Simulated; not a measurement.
The cell of AlCl is invented: MgSn type (P-6m2) distorted into a subgroup (Cm, No. 8) (cell multiple 4; largest shift (Å) 0.19). Its size is a rough estimate.

```
CELL_PARAMETERS angstrom
3.39634 -4.55015 0.00000
3.39634 4.55015 0.00000
-1.57080 0.00000 3.07530
ATOMIC_POSITIONS crystal
Al 0.00817 0.00817 0.04458
Al 0.49217 0.49217 0.93887
Cl 0.10266 0.56367 0.34161
Cl 0.56367 0.10266 0.34161
```

Level of theory: DFT PBE, scalar-relativistic, plane waves, PAW. Cutoff 420 eV, Gaussian smearing, Γ-centred meshes. Cell and atoms relax on a converged mesh. In metals the finer mesh still leaves noise of several meV/atom or more. The steps can't lower the symmetry of their start. No spin polarisation.

A guess keeps its type if space group and coordination stay and the shape of the cell changes little (axis ratios within about 15 %, angles within 6°); the volume may change.

Problem. Does this structure survive the relaxation?

Solution. It doesn't keep its type. The symmetry goes from Cm (No. 8) to Imm2 (No. 44). The volume per atom shrinks by 0.9 %, from 23.8 to 23.5 Å³. The shortest distance goes from 2.79 Å (Al–Cl) to 2.26 Å (Al–Cl). Counting neighbours within 15 % of an atom's shortest distance, the start has Al 4/6, Cl 4 and the end Al 2/4, Cl 2. In detail, at the end around Al on its first site lie 2 Cl at 2.56 Å, 2 Al at 2.73 Å and 2 Al at 3.11 Å; around Al on its second site lie 2 Cl at 2.26 Å and 2 Al at 2.73 Å; Cl is surrounded by 1 Al at 2.26 Å and 1 Al at 2.56 Å.

```
CELL_PARAMETERS angstrom
-1.55493 4.25800 3.55609
1.55493 -4.25800 3.55609
1.55493 4.25800 -3.55609
ATOMIC_POSITIONS crystal
Al 0.13249 0.63249 0.50000
Al 0.81709 0.81709 0.00000
Cl 0.80900 0.60851 0.20049
Cl 0.40802 0.60851 0.79951
```

The last run used a 12×12×12 mesh for its 4-atom cell and Gaussian smearing of 0.01 eV. A structure relaxed within its symmetry needn't be a true minimum.

In counts of neighbours, a slash parts the counts of unlike sites.

Wall-clock times with 4 atoms in the input, where recorded: PBE single point, 8 s; PBE cell relaxation (2 runs), 8.1 to 52 min each. They ran on one thread of Arm Neoverse N1. Launch command: `dft run input.yaml --threads 1 --pin off --max-ram 2560MiB --backend cpu --events-out ev --progress --plain --runs-dir out`. The times give a sense of scale, and aren't a controlled comparison. The hosts were shared, so the times are rough. The program was a development build.
